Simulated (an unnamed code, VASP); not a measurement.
Given: the input of a run of the unnamed code on NiO.

input.yaml

```yaml
crystal:
  lattice:
    - [0.0, 2.28354846, 2.28354846]
    - [2.28354846, 0.0, 2.28354846]
    - [2.28354846, 2.28354846, 0.0]
  atoms:
    - { symbol: Ni, position: [0.0, 0.0, 0.0], spin: 1.0 }
    - { symbol: O, position: [0.25, 0.25, 0.25] }
hamiltonian:
  xc: pbe
  pseudopotentials: { kind: paw }
magnetization:
  spin_polarized: true
kpoints:
  mp_grid: { grid: [10, 10, 10] }
scf:
  occupations: { method: fermi_dirac, width: 0.05 }
output:
  forces: true
  stress: true
  eigenvalues: true
```

Potentials or basis: unnamed-code PAW.

Launch:

```sh
$ dft run input.yaml --threads 1 --pin off --max-ram 3584MiB --backend cpu --events-out ev --progress --plain --runs-dir out
```

**Question.** Translate it to VASP 6.6.1. Potentials there: VASP PAW PBE potentials, release 64 (Ni, O).

**Answer.** As run (the cutoff follows the program's own potentials):

Contents of INCAR:

```
SYSTEM = NiO
PREC = Accurate ; ENCUT = 520
EDIFF = 1E-6 ; ISMEAR = -1
SIGMA = 0.05 ; LREAL = .FALSE.
LASPH = .TRUE. ; NELM = 150
ALGO = Normal ; ISIF = 2
LWAVE = .FALSE. ; LCHARG = .FALSE.
ISPIN = 2 ; MAGMOM = 1 0
LORBIT = 11 ; LMAXMIX = 4
GGA = PE ; NBANDS = 19
```

Contents of KPOINTS:

```
Automatic mesh
0
G
  10 10 10
  0 0 0
```

File POSCAR:

```
NiO
1.0
    0.0000000000      2.2835484600      2.2835484600
    2.2835484600      0.0000000000      2.2835484600
    2.2835484600      2.2835484600      0.0000000000
Ni O
1 1
Direct
    0.0000000000      0.0000000000      0.0000000000
    0.2500000000      0.2500000000      0.2500000000
```

Potentials or basis: VASP PAW PBE potentials, release 64 (Ni, O).

Run with:

```bash
$ cat potpaw_PBE.64/Ni/POTCAR potpaw_PBE.64/O/POTCAR > POTCAR
$ mpirun -np 1 vasp_std > vasp.out
```

Both were run:

|  | VASP | unnamed code | unnamed code less VASP |
| --- | --- | --- | --- |
| gap on the k mesh at the Fermi level (eV) | none | none | - |
| pressure (GPa) | -7.3 | -7.3 | -0.02 |
| net moment per atom (μB) | 0.98 | 0.99 | +0.006 |
| size of the moment on the site where the two differ most (μB) | 1.54 | 1.50 | -0.032 |

Site moments also hang on the region over which each program counts them. A gap of «none» marks a metal or a gap that the smearing closes. The two sets of potentials don't hold the same shells in valence.

Caveats: a cell with one magnetic atom can't hold antiferromagnetic order, which such compounds often take; semilocal functionals often make such compounds metallic where correlation or magnetic order opens a gap, which also shifts bond lengths; the pressure holds a Pulay correction of +0.6 GPa for the finite cutoff (unnamed code).

Run times:

|  | unnamed code | VASP |
| --- | --- | --- |
| wall time | 3.9 s | not given |
| run on | 1 thread | 1 core |
| processor | Intel Xeon at 2.3 GHz | Intel Xeon Platinum 8259CL (Skylake/Cascade Lake) |
| launch command | `dft run input.yaml --threads 1 --pin off --max-ram 3584MiB --backend cpu --events-out ev --progress --plain --runs-dir out` | `mpirun -np 1 vasp_std > vasp.out` |

Each run was timed once on a host shared with other jobs, which can slow it. A time includes anything else that the run computed. The unnamed code was a development build. These times show the scale of the cost.
